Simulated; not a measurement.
# SrSi (CrB type): how the settings move a calculation

How sensitive is a calculation of SrSi (CrB type) to its settings? A reference run comes first, then three runs with altered input.

Method: reference: DFT PBE, scalar-relativistic, plane waves, PAW.

3 further runs of the same task are left out: 1 for a known fault of the program, 1 that didn't finish, 1 set aside as unsound or not needed. Runs told in other sessions of the task aren't counted.

## Step 1: Starting point

The structure is orthorhombic, space group Cmcm (No. 63). Conventional cell: a = 4.395 Å, b = 11.615 Å, c = 4.331 Å, α = 90.00°, β = 90.00°, γ = 90.00°. Sr (site symmetry m2m) has 7 Si at 3.23 to 3.38 Å in its first shell of neighbours. Si (site symmetry m2m) is surrounded by 2 Si at 2.63 Å and 7 Sr at 3.23 to 3.38 Å.

As a file:

```xyz
4
Lattice="2.1976 -5.8073 0.0000 2.1976 5.8073 0.0000 0.0000 0.0000 4.3309" Properties=species:S:1:pos:R:3 pbc="T T T"
Sr    2.1976   -4.1203    1.0827
Sr    2.1976    4.1203    3.2482
Si    2.1976   -0.7433    1.0827
Si    2.1976    0.7433    3.2482
```

## Step 2: The reference run

The input, input.yaml:

```yaml
crystal:
  lattice:
    - [2.1976118608, -5.8072679283, 0.0]
    - [2.1976118608, 5.8072679283, 0.0]
    - [0.0, 0.0, 4.3308788977]
  atoms:
    - { symbol: Sr, position: [0.85475, 0.14525, 0.25] }
    - { symbol: Sr, position: [0.14525, 0.85475, 0.75] }
    - { symbol: Si, position: [0.564, 0.436, 0.25] }
    - { symbol: Si, position: [0.436, 0.564, 0.75] }
basis:
  ecutwfc: 420
  ecutrho_ratio: 4
kpoints:
  mp_grid: { grid: [6, 6, 6] }
hamiltonian:
  xc: pbe
scf:
  occupations: { method: gaussian, width: 0.05 }
output:
  forces: true
  stress: true
  eigenvalues: true
relax:
  f_tol: 0.015
  max_steps: 40
  cell: { stress_tol: 0.15, fix: [volume] }
```

Run with:

```console
$ dft run input.yaml --threads 4 --pin off --max-ram 8192MiB --backend cpu --events-out ev --progress --plain --runs-dir out
```

Excerpt of the output:

```text
[...]
Basis set: ecut = 420 eV, 2187 PW (Γ), exchange–correlation on 90×90×60 points (8 copies of the dense FFT grid, shifted against one another)
[...]
k-points: 52 of 216
[...]
SCF iter   1: F=—  HF=-8361.672221 eV  |F-HF|=—  |Δ(HF+E_count)|=         —  Δρ=1.90e-3  dr2=1.47e-2  ethr=1.77e-3  ⟨swp⟩=9.0  Hψ=6405  notcnv=0
preconditioner: auto → Kerker (q_TF=auto, 2.170 Å⁻¹)  [metal: Δε(μ)=0.030 eV  Ē_g=5.206 eV  σ=0.050 eV  W_gap=0.33  n_scr=26 (ndim 8)  ℏωp=12.2 eV  f_vac=0.000  D(μ)=2.34/eV (n_scr^D=12)]
SCF iter   2: F=—  HF=-8361.671667 eV  |F-HF|=—  |Δ(HF+E_count)|=   5.54e-4  Δρ=1.23e-3  dr2=6.62e-3  ethr=5.25e-5  ⟨swp⟩=2.6  Hψ=1940  notcnv=0
[...]
relax step   1: F+E_penalty+E_count = -8361.67048989 eV  Δ(F+E_penalty+E_count) = +0.000e0 eV  max|allowed force component| = 3.758e-1 eV/Å  Δτ_max = 0.0000 Å  P = -0.127 GPa  Ω = 110.542 Å³  fix = [volume]  reactions: volume -0.127 GPa  (7 SCF iters, dr2 thre
Basis set: ecut = 420 eV, 2177 PW (Γ), exchange–correlation on 90×90×60 points (8 copies of the dense FFT grid, shifted against one another)
[...]
relax step   2: F+E_penalty+E_count = -8361.91039531 eV  Δ(F+E_penalty+E_count) = -2.399e-1 eV  max|allowed force component| = 9.411e-2 eV/Å  Δτ_max = 0.0853 Å  P = +0.336 GPa  Ω = 110.542 Å³  energy of the carried Pulay correction = +4.189e-16 eV  fix = [volu
Basis set: ecut = 420 eV, 2155 PW (Γ), exchange–correlation on 90×90×60 points (8 copies of the dense FFT grid, shifted against one another)
[...]
relax step   3: F+E_penalty+E_count = -8361.95574757 eV  Δ(F+E_penalty+E_count) = -4.535e-2 eV  max|allowed force component| = 5.216e-2 eV/Å  Δτ_max = 0.0091 Å  P = +0.301 GPa  Ω = 110.542 Å³  fix = [volume]  reactions: volume +0.301 GPa  (5 SCF iters, dr2 thr
Basis set: ecut = 420 eV, 2161 PW (Γ), exchange–correlation on 90×90×60 points (8 copies of the dense FFT grid, shifted against one another)
[...]
relax step   4: F+E_penalty+E_count = -8361.95818973 eV  Δ(F+E_penalty+E_count) = -2.442e-3 eV  max|allowed force component| = 3.566e-3 eV/Å  Δτ_max = 0.0096 Å  P = +0.197 GPa  Ω = 110.542 Å³  fix = [volume]  reactions: volume +0.197 GPa  (4 SCF iters, dr2 thr
[...]
SCF iter   4: F=—  HF=-8361.958946 eV  |F-HF|=—  |Δ(HF+E_count)|=   1.00e-8  Δρ=5.70e-7  dr2=4.09e-10  ethr=1.29e-12  ⟨swp⟩=8.1  Hψ=5460  notcnv=0
SCF iter   5: F=-8361.958946 eV  HF=-8361.958946 eV  |F-HF|=7.28e-12  |Δ(HF+E_count)|=  3.84e-10  Δρ=1.12e-7  dr2=1.89e-11  ethr=1.29e-12  ⟨swp⟩=4.7  Hψ=3291  notcnv=0
[...]
relax step   5: F+E_penalty+E_count = -8361.95894618 eV  Δ(F+E_penalty+E_count) = -7.564e-4 eV  max|allowed force component| = 3.623e-3 eV/Å  Δτ_max = 0.0000 Å  P = +0.206 GPa  Ω = 110.542 Å³  fix = [volume]  reactions: volume +0.206 GPa  stress off target by 
[...]
SCF converged after 5 iterations
Free energy (F): -8361.958946 eV
[...]
E sigma→0 (E₀):  -8361.958165 eV
[...]
Fermi energy:    7.836551 eV
[...]
  P = ⅓ Tr σ = 0.2060 GPa (2.060 kbar)
[...]
--- Relaxed structure (4 steps of the walk, 4 accepted, 1 SCFs on fresh bases) ---
[...]
```

Wall time 11 s (4 threads of Arm Neoverse V1, shared host); peak memory 0.46 GiB.

## Step 3: Changed: mp_grid.grid [8, 8, 8], occupations.method fermi_dirac, occupations.width 0.005

The input, input.yaml:

```yaml
crystal:
  lattice:
    - [2.389528539359, -5.69431992298, -4.187992857455e-34]
    - [2.389528539359, 5.69431992298, 1.212501677428e-33]
    - [7.820828146474e-34, 6.082866336146e-34, 4.062045731008]
  atoms:
    - { symbol: Sr, position: [0.8604816935081, 0.1395183064919, 0.25] }
    - { symbol: Sr, position: [0.1395183064919, 0.8604816935081, 0.75] }
    - { symbol: Si, position: [0.5633110296364, 0.4366889703636, 0.25] }
    - { symbol: Si, position: [0.4366889703636, 0.5633110296364, 0.75] }
basis:
  ecutwfc: 420
  ecutrho_ratio: 4
kpoints:
  mp_grid: { grid: [8, 8, 8] }
hamiltonian:
  xc: pbe
scf:
  occupations: { method: fermi_dirac, width: 0.005 }
output:
  forces: true
  stress: true
  write_density: true
  write_potential: true
  elf: true
  volumetric_format: npy
```

Run with:

```console
$ dft run input.yaml --threads 4 --pin off --max-ram 8192MiB --backend cpu --events-out ev --progress --plain --runs-dir out
```

Output:

```text
Warning: RAYON_NUM_THREADS=4 ignored (pool sized by the plan → 4); use --threads N
Engine: dft, aarch64-unknown-linux-gnu
Pseudopotentials: kind: paw
Pseudopotential: Sr, paw, valence charge 10, recommended cutoff 420 eV (normal), Sr.paw
Pseudopotential: Si, paw, valence charge 4, recommended cutoff 420 eV (normal), Si.paw
Functional definition: PBE
  parameter kappa = 0.804
  parameter beta = 0.06672455060314922
  exchange = pbe_x(kappa = kappa, mu = beta*pi^2/3)
  correlation = pbe_c(beta = beta)
Crystal: 4 atoms, lattice volume = 110.542 Å³
Basis set: ecut = 420 eV, 2161 PW (Γ), exchange–correlation on 90×90×60 points (8 copies of the dense FFT grid, shifted against one another)
Bands: 18, of which v1, the nominal top of the filled ones, is band 14 counted from 1 (13 counted from 0)
Symmetry: 8 space group operations
Space group: Cmcm (ITA 63), of the structure as read, at distance tolerance 4.8e-5 Å
k-points: 105 of 512
Non-local potential: Sr, projectors of the file, l = 0: 3, l = 1: 2, l = 2: 2
Non-local potential: Si, projectors of the file, l = 0: 2, l = 1: 2, l = 2: 2
PAW form: soft (Blöchl's): semilocal exchange-correlation on the pseudo side does not see the compensation charge
PAW one-centre angular grid: Sr, 110 points (default); XC on 64 Gauss nodes
PAW one-centre angular grid: Si, 110 points (default); XC on 64 Gauss nodes
Initial density: superposition of atomic densities (neutral atoms: chi_scale 0, normalization atom), corrected by the library's trained network
Initial wavefunctions: pseudopotential atomic-orbital guess
Functional: x = pbe(κ = 0.804, μ = 0.2195149727645171), c = pbe(β = 0.06672455060314922)
SCF iter   1: F=—  HF=-8361.951381 eV  |F-HF|=—  |Δ(HF+E_count)|=         —  Δρ=2.02e-3  dr2=1.04e-2  ethr=1.77e-3  ⟨swp⟩=9.0  Hψ=13135  notcnv=0
preconditioner: auto → Resta (q_TF=auto, 2.170 Å⁻¹)  ε∞=6.2  [insulator: Δε(μ)=0.016 eV  Ē_g=5.385 eV  σ=0.005 eV  W_gap=0.58  n_scr=24 (ndim 8)  ℏωp=12.2 eV  f_vac=0.000  D(μ)=1.20/eV (n_scr^D=2)  ε∞_Penn≈6.2]
SCF iter   2: F=—  HF=-8361.950726 eV  |F-HF|=—  |Δ(HF+E_count)|=   6.54e-4  Δρ=1.12e-3  dr2=2.70e-3  ethr=3.70e-5  ⟨swp⟩=3.0  Hψ=4784  notcnv=0  defer=4
SCF iter   3: F=—  HF=-8361.950334 eV  |F-HF|=—  |Δ(HF+E_count)|=   3.92e-4  Δρ=2.54e-4  dr2=1.13e-4  ethr=9.63e-6  ⟨swp⟩=3.0  Hψ=3318  notcnv=0  defer=4
SCF iter   4: F=—  HF=-8361.950318 eV  |F-HF|=—  |Δ(HF+E_count)|=   1.58e-5  Δρ=7.41e-5  dr2=8.11e-6  ethr=4.04e-7  ⟨swp⟩=2.0  Hψ=3102  notcnv=0  defer=4
SCF iter   5: F=—  HF=-8361.950310 eV  |F-HF|=—  |Δ(HF+E_count)|=   8.30e-6  Δρ=1.77e-5  dr2=5.56e-7  ethr=2.90e-8  ⟨swp⟩=2.4  Hψ=2725  notcnv=0  defer=4
SCF iter   6: F=-8361.950310 eV  HF=-8361.950310 eV  |F-HF|=6.20e-9  |Δ(HF+E_count)|=   2.63e-7  Δρ=4.79e-6  dr2=2.67e-8  ethr=3.57e-10  ⟨swp⟩=12.0  Hψ=16340  notcnv=0
SCF 1 converged in 6 iterations: F = -8361.950310 eV  dr2 = 2.67e-8
SCF converged after 6 iterations
Free energy (F): -8361.950310 eV
Harris-Foulkes:  -8361.950310 eV  (|F-HF|=6.20e-9)
Internal energy: -8361.950194 eV  (E = F + TS)
E sigma→0 (E₀):  -8361.950252 eV
Entropy (-TS):   -0.000117 eV (-0.029 meV/atom)
Fermi energy:    7.848187 eV
--- Per-component energies (eV) ---
  E_band       = -179.080068
  E_kinetic    = 570.297938
  E_local      = -1369.545520  (includes V_loc(G=0)·N_el)
  E_nonlocal   = 454.802529
  E_hartree    = 334.294168
  E_xc         = -456.957878
  E_vxc        = -417.581113  (∫ρ·V_xc dr)
  E_paw        = -6414.334664  (= ΣΔE_a)
  E_vpaw       = -85.640728  (= ΣTr[D̂ρ^β])
  E_aug_tail   = 0.000011  (compensation charges beyond the density's cutoff)
  E_ewald      = -1480.506778
  E_smearing   = -0.000117  (= −TS)
  E_closure    = -0.000000  (closes the sum)
  Σ components = -8361.950310   (vs F -8361.950310, Δ=0.00e0)
--- Forces (eV/Å), atoms counted from 1 ---
  atom   1  Sr    -0.00000000    -0.04026963    -0.00000000
  atom   2  Sr     0.00000000     0.04026963     0.00000000
  atom   3  Si     0.00000000    -0.04665704     0.00000000
  atom   4  Si    -0.00000000     0.04665704    -0.00000000
  max |Σ_I F_I| component: 5.55e-17 eV/Å
--- Stress (GPa, compression-positive) ---
        0.646683       0.000000       0.000000
        0.000000      -0.074134       0.000000
        0.000000       0.000000      -0.067779
  P = ⅓ Tr σ = 0.1683 GPa (1.683 kbar)
--- Band table (eV; the first three rows and the last of 105) ---
  k-point 0: bands = ["-27.7069", "-27.6592", "-9.9888", "-9.7899", "-9.7286", "-9.7096", "-9.6056", "-9.5600", "-1.9172", "2.6286", "5.5876", "5.6641", "5.9361", "7.3527", "8.8808", "8.9398", "10.3261", "10.8263"]
  k-point 1: bands = ["-27.7036", "-27.6595", "-9.9718", "-9.7837", "-9.7346", "-9.7270", "-9.6169", "-9.5973", "-1.7749", "2.5949", "5.1116", "5.7007", "5.7230", "8.1874", "8.4633", "8.8629", "10.0495", "10.3772"]
  k-point 2: bands = ["-27.6949", "-27.6611", "-9.9248", "-9.7918", "-9.7678", "-9.7242", "-9.6873", "-9.6505", "-1.3575", "2.1861", "4.4809", "5.8160", "6.0488", "7.6431", "8.1643", "8.9057", "9.6992", "10.0440"]
  k-point 104: bands = ["-27.6729", "-27.6729", "-9.9873", "-9.9873", "-9.7334", "-9.7334", "-9.6307", "-9.6307", "0.3279", "0.3279", "4.7977", "4.7977", "6.6698", "6.6698", "8.9641", "8.9641", "9.9766", "9.9766"]
```

Run time: 4.8 s. Hardware: 4 threads of Arm Neoverse V1, shared host; peak memory 0.5 GiB.

Changing the k-point mesh and smearing moves the energy by +2.0 meV/atom (σ→0 values), and the largest force goes from 0.00 to 0.05 eV/Å. More than one kind of setting changed, and this run alone doesn't tell their shares apart.

## Step 4: Changing settings: mp_grid.shift [0.5, 0.5, 0.5]

The input, input.yaml:

```yaml
crystal:
  lattice:
    - [2.389528539359, -5.69431992298, -4.187992857455e-34]
    - [2.389528539359, 5.69431992298, 1.212501677428e-33]
    - [7.820828146474e-34, 6.082866336146e-34, 4.062045731008]
  atoms:
    - { symbol: Sr, position: [0.8604816935081, 0.1395183064919, 0.25] }
    - { symbol: Sr, position: [0.1395183064919, 0.8604816935081, 0.75] }
    - { symbol: Si, position: [0.5633110296364, 0.4366889703636, 0.25] }
    - { symbol: Si, position: [0.4366889703636, 0.5633110296364, 0.75] }
basis:
  ecutwfc: 420
  ecutrho_ratio: 4
kpoints:
  mp_grid: { grid: [6, 6, 6], shift: [0.5, 0.5, 0.5] }
hamiltonian:
  xc: pbe
scf:
  occupations: { method: gaussian, width: 0.05 }
output:
  forces: true
  stress: true
```

Run with:

```console
$ dft run input.yaml --threads 4 --pin off --max-ram 8192MiB --backend cpu --events-out ev --progress --plain --runs-dir out
```

Output:

```text
Warning: RAYON_NUM_THREADS=4 ignored (pool sized by the plan → 4); use --threads N
[... 9 set-up lines as earlier in the session ...]
Crystal: 4 atoms, lattice volume = 110.542 Å³
Basis set: ecut = 420 eV, 2161 PW (Γ), exchange–correlation on 90×90×60 points (8 copies of the dense FFT grid, shifted against one another)
Bands: 18, of which v1, the nominal top of the filled ones, is band 14 counted from 1 (13 counted from 0)
[... 2 set-up lines as earlier in the session ...]
k-points: 36 of 216
[... 8 set-up lines as earlier in the session ...]
SCF iter   1: F=—  HF=-8361.947565 eV  |F-HF|=—  |Δ(HF+E_count)|=         —  Δρ=2.25e-3  dr2=1.83e-2  ethr=1.77e-3  ⟨swp⟩=8.6  Hψ=4434  notcnv=0
preconditioner: auto → Kerker (q_TF=auto, 2.170 Å⁻¹)  [metal: Δε(μ)=0.028 eV  Ē_g=5.382 eV  σ=0.050 eV  W_gap=0.29  n_scr=24 (ndim 8)  ℏωp=12.2 eV  f_vac=0.000  D(μ)=1.71/eV (n_scr^D=8)]
SCF iter   2: F=—  HF=-8361.946047 eV  |F-HF|=—  |Δ(HF+E_count)|=   1.52e-3  Δρ=1.40e-3  dr2=7.42e-3  ethr=6.53e-5  ⟨swp⟩=2.6  Hψ=1366  notcnv=0
SCF iter   3: F=—  HF=-8361.944370 eV  |F-HF|=—  |Δ(HF+E_count)|=   1.68e-3  Δρ=3.58e-4  dr2=1.29e-4  ethr=2.65e-5  ⟨swp⟩=2.0  Hψ=860  notcnv=0
SCF iter   4: F=—  HF=-8361.944354 eV  |F-HF|=—  |Δ(HF+E_count)|=   1.60e-5  Δρ=1.21e-4  dr2=1.98e-5  ethr=4.61e-7  ⟨swp⟩=2.0  Hψ=1048  notcnv=0
SCF iter   5: F=—  HF=-8361.944340 eV  |F-HF|=—  |Δ(HF+E_count)|=   1.46e-5  Δρ=2.59e-5  dr2=1.40e-6  ethr=7.07e-8  ⟨swp⟩=2.2  Hψ=1081  notcnv=0
SCF iter   6: F=—  HF=-8361.944340 eV  |F-HF|=—  |Δ(HF+E_count)|=   6.07e-8  Δρ=8.73e-6  dr2=1.13e-7  ethr=5.01e-9  ⟨swp⟩=2.1  Hψ=1142  notcnv=0
SCF iter   7: F=-8361.944340 eV  HF=-8361.944340 eV  |F-HF|=6.93e-10  |Δ(HF+E_count)|=   4.68e-9  Δρ=2.95e-6  dr2=8.17e-9  ethr=3.57e-10  ⟨swp⟩=5.0  Hψ=2364  notcnv=0
SCF 1 converged in 7 iterations: F = -8361.944340 eV  dr2 = 8.17e-9
SCF converged after 7 iterations
Free energy (F): -8361.944340 eV
Harris-Foulkes:  -8361.944340 eV  (|F-HF|=6.93e-10)
Internal energy: -8361.941966 eV  (E = F + TS)
E sigma→0 (E₀):  -8361.943153 eV
Entropy (-TS):   -0.002373 eV (-0.593 meV/atom)
Fermi energy:    7.817377 eV
--- Per-component energies (eV) ---
  E_band       = -179.099056
  E_kinetic    = 570.269523
  E_local      = -1369.492933  (includes V_loc(G=0)·N_el)
  E_nonlocal   = 454.789995
  E_hartree    = 334.259691
  E_xc         = -456.926648
  E_vxc        = -417.542015  (∫ρ·V_xc dr)
  E_paw        = -6414.334826  (= ΣΔE_a)
  E_vpaw       = -85.642251  (= ΣTr[D̂ρ^β])
  E_aug_tail   = 0.000011  (compensation charges beyond the density's cutoff)
  E_ewald      = -1480.506778
  E_smearing   = -0.002373  (= −TS)
  E_closure    = -0.000000  (closes the sum)
  Σ components = -8361.944340   (vs F -8361.944340, Δ=0.00e0)
--- Forces (eV/Å), atoms counted from 1 ---
  atom   1  Sr    -0.00000000    -0.01456126    -0.00000000
  atom   2  Sr     0.00000000     0.01456126     0.00000000
  atom   3  Si     0.00000000    -0.09595356     0.00000000
  atom   4  Si    -0.00000000     0.09595356    -0.00000000
  max |Σ_I F_I| component: 2.78e-17 eV/Å
--- Stress (GPa, compression-positive) ---
        0.782070       0.000000       0.000000
        0.000000       0.126554       0.000000
        0.000000       0.000000      -0.483911
  P = ⅓ Tr σ = 0.1416 GPa (1.416 kbar)
```

Wall time 1.4 s (4 threads of Arm Neoverse V1, shared host); peak memory 0.41 GiB.

Changing the k-point mesh moves the energy by +3.7 meV/atom, and the largest force goes from 0.00 to 0.10 eV/Å. The energy is not variational in the mesh, so the sign tells nothing.

## Step 5: Changed: ecutwfc 29.4 Ry

The input, input.yaml:

```yaml
crystal:
  lattice:
    - [2.389528539359, -5.69431992298, -4.187992857455e-34]
    - [2.389528539359, 5.69431992298, 1.212501677428e-33]
    - [7.820828146474e-34, 6.082866336146e-34, 4.062045731008]
  atoms:
    - { symbol: Sr, position: [0.8604816935081, 0.1395183064919, 0.25] }
    - { symbol: Sr, position: [0.1395183064919, 0.8604816935081, 0.75] }
    - { symbol: Si, position: [0.5633110296364, 0.4366889703636, 0.25] }
    - { symbol: Si, position: [0.4366889703636, 0.5633110296364, 0.75] }
basis:
  ecutwfc: "29.4 Ry"
  ecutrho_ratio: 4
kpoints:
  mp_grid: { grid: [6, 6, 6] }
hamiltonian:
  xc: pbe
scf:
  occupations: { method: gaussian, width: 0.05 }
output:
  forces: true
  stress: true
  write_density: true
  write_potential: true
  elf: true
  volumetric_format: npy
```

Run with:

```console
$ dft run input.yaml --threads 4 --pin off --max-ram 8192MiB --backend cpu --events-out ev --progress --plain --runs-dir out
```

Output:

```text
Warning: basis.ecutwfc = 400.00737781602356 eV is below the records' recommended 420 eV, and the density's cutoff is lower with it unless basis.ecutrho_ratio is high enough to keep the records' density cutoff: compare with a run at a higher cutoff
Warning: basis.ecutrho_ratio = 4 (ecutrho = 1600.0295112640943 eV) is below the records' recommended 1680 eV
Warning: RAYON_NUM_THREADS=4 ignored (pool sized by the plan → 4); use --threads N
[... 9 set-up lines as earlier in the session ...]
Crystal: 4 atoms, lattice volume = 110.542 Å³
Basis set: ecut = 400.00737781602356 eV, 1993 PW (Γ), exchange–correlation on 90×90×54 points (8 copies of the dense FFT grid, shifted against one another)
Bands: 18, of which v1, the nominal top of the filled ones, is band 14 counted from 1 (13 counted from 0)
[... 2 set-up lines as earlier in the session ...]
k-points: 52 of 216
[... 8 set-up lines as earlier in the session ...]
SCF iter   1: F=—  HF=-8361.958468 eV  |F-HF|=—  |Δ(HF+E_count)|=         —  Δρ=1.92e-3  dr2=8.52e-3  ethr=1.77e-3  ⟨swp⟩=8.4  Hψ=6329  notcnv=0
preconditioner: auto → Resta (q_TF=auto, 2.170 Å⁻¹)  ε∞=6.2  [insulator: Δε(μ)=0.077 eV  Ē_g=5.390 eV  σ=0.050 eV  W_gap=0.61  n_scr=24 (ndim 8)  ℏωp=12.2 eV  f_vac=0.000  D(μ)=1.23/eV (n_scr^D=2)  ε∞_Penn≈6.2]
SCF iter   2: F=—  HF=-8361.958426 eV  |F-HF|=—  |Δ(HF+E_count)|=   4.16e-5  Δρ=1.06e-3  dr2=2.16e-3  ethr=3.04e-5  ⟨swp⟩=2.4  Hψ=2016  notcnv=0
SCF iter   3: F=—  HF=-8361.958265 eV  |F-HF|=—  |Δ(HF+E_count)|=   1.61e-4  Δρ=2.45e-4  dr2=8.80e-5  ethr=7.73e-6  ⟨swp⟩=2.1  Hψ=1291  notcnv=0
SCF iter   4: F=—  HF=-8361.958254 eV  |F-HF|=—  |Δ(HF+E_count)|=   1.15e-5  Δρ=7.25e-5  dr2=6.87e-6  ethr=3.14e-7  ⟨swp⟩=2.1  Hψ=1535  notcnv=0
SCF iter   5: F=—  HF=-8361.958257 eV  |F-HF|=—  |Δ(HF+E_count)|=   2.66e-6  Δρ=1.90e-5  dr2=5.43e-7  ethr=2.46e-8  ⟨swp⟩=2.2  Hψ=1156  notcnv=0
SCF iter   6: F=-8361.958257 eV  HF=-8361.958257 eV  |F-HF|=6.97e-9  |Δ(HF+E_count)|=   2.91e-7  Δρ=4.02e-6  dr2=1.81e-8  ethr=3.57e-10  ⟨swp⟩=12.2  Hψ=8075  notcnv=0
SCF 1 converged in 6 iterations: F = -8361.958257 eV  dr2 = 1.81e-8
SCF converged after 6 iterations
Free energy (F): -8361.958257 eV
Harris-Foulkes:  -8361.958257 eV  (|F-HF|=6.97e-9)
Internal energy: -8361.956694 eV  (E = F + TS)
E sigma→0 (E₀):  -8361.957476 eV
Entropy (-TS):   -0.001562 eV (-0.391 meV/atom)
Fermi energy:    7.836593 eV
--- Per-component energies (eV) ---
  E_band       = -179.168350
  E_kinetic    = 570.259157
  E_local      = -1369.491040  (includes V_loc(G=0)·N_el)
  E_nonlocal   = 454.853113
  E_hartree    = 334.208287
  E_xc         = -456.954078
  E_vxc        = -417.571358  (∫ρ·V_xc dr)
  E_paw        = -6414.325373  (= ΣΔE_a)
  E_vpaw       = -85.634310  (= ΣTr[D̂ρ^β])
  E_aug_tail   = 0.000016  (compensation charges beyond the density's cutoff)
  E_ewald      = -1480.506778
  E_smearing   = -0.001562  (= −TS)
  E_closure    = 0.000000  (closes the sum)
  Σ components = -8361.958257   (vs F -8361.958257, Δ=0.00e0)
--- Forces (eV/Å), atoms counted from 1 ---
  atom   1  Sr    -0.00000000    -0.00332081    -0.00000000
  atom   2  Sr     0.00000000     0.00332081     0.00000000
  atom   3  Si     0.00000000    -0.00378940     0.00000000
  atom   4  Si    -0.00000000     0.00378940    -0.00000000
  max |Σ_I F_I| component: 5.55e-17 eV/Å
--- Stress (GPa, compression-positive) ---
        0.259544       0.000000       0.000000
        0.000000       0.140843       0.000000
        0.000000       0.000000       0.218188
  P = ⅓ Tr σ = 0.2062 GPa (2.062 kbar)
--- Band table (eV; the first three rows and the last of 52) ---
  k-point 0: bands = ["-27.7130", "-27.6652", "-9.9941", "-9.7923", "-9.7312", "-9.7196", "-9.6106", "-9.5700", "-1.9100", "2.6274", "5.5890", "5.6601", "5.9473", "7.3559", "8.8701", "8.9338", "10.3256", "10.8197"]
  k-point 1: bands = ["-27.7073", "-27.6659", "-9.9643", "-9.7817", "-9.7618", "-9.7286", "-9.6336", "-9.6307", "-1.6581", "2.5287", "4.8141", "5.7255", "5.8215", "8.1873", "8.5274", "8.7443", "9.7589", "10.1816"]
  k-point 2: bands = ["-27.6935", "-27.6696", "-9.8879", "-9.8382", "-9.7616", "-9.7572", "-9.7264", "-9.6896", "-0.9310", "1.5803", "4.5896", "5.9412", "6.1938", "7.1359", "7.5868", "8.6349", "9.9395", "10.4806"]
  k-point 51: bands = ["-27.6789", "-27.6789", "-9.9954", "-9.9954", "-9.7359", "-9.7359", "-9.6379", "-9.6379", "0.3348", "0.3348", "4.8015", "4.8015", "6.6635", "6.6635", "8.9588", "8.9588", "9.9771", "9.9771"]
```

It took 2.3 s on 4 threads of Arm Neoverse V1, shared host; peak memory 0.43 GiB.

Changing the cutoff hardly moves the energy: +0.2 meV/atom.

## Step 6: All runs together

| run | ending | energy change | pressure (GPa) | gap (eV) | force (eV/Å) | cycles | time |
| --- | --- | --- | --- | --- | --- | --- | --- |
| reference | converged | 0 | 0.2 | 0.00 | 0.00 | - | 11 s |
| 1: mp_grid.grid [8, 8, 8], occupations.method fermi_dirac, occupations.width 0.005 | converged | +2.0 meV/atom (σ→0) | 0.2 | 0.00 | 0.05 | 6 | 4.8 s |
| 2: mp_grid.shift [0.5, 0.5, 0.5] | converged | +3.7 meV/atom | 0.1 | 0.00 | 0.10 | 7 | 1.4 s |
| 3: ecutwfc 29.4 Ry | converged | +0.2 meV/atom | 0.2 | 0.00 | 0.00 | 6 | 2.3 s |

Times don't compare one to one where runs were asked for different outputs or read a saved state (see the inputs); cycles may leave out searches for a lower state.

Run 3 ran under the cutoff that the potentials recommend, as the log warns, so basis error is mixed into its values.
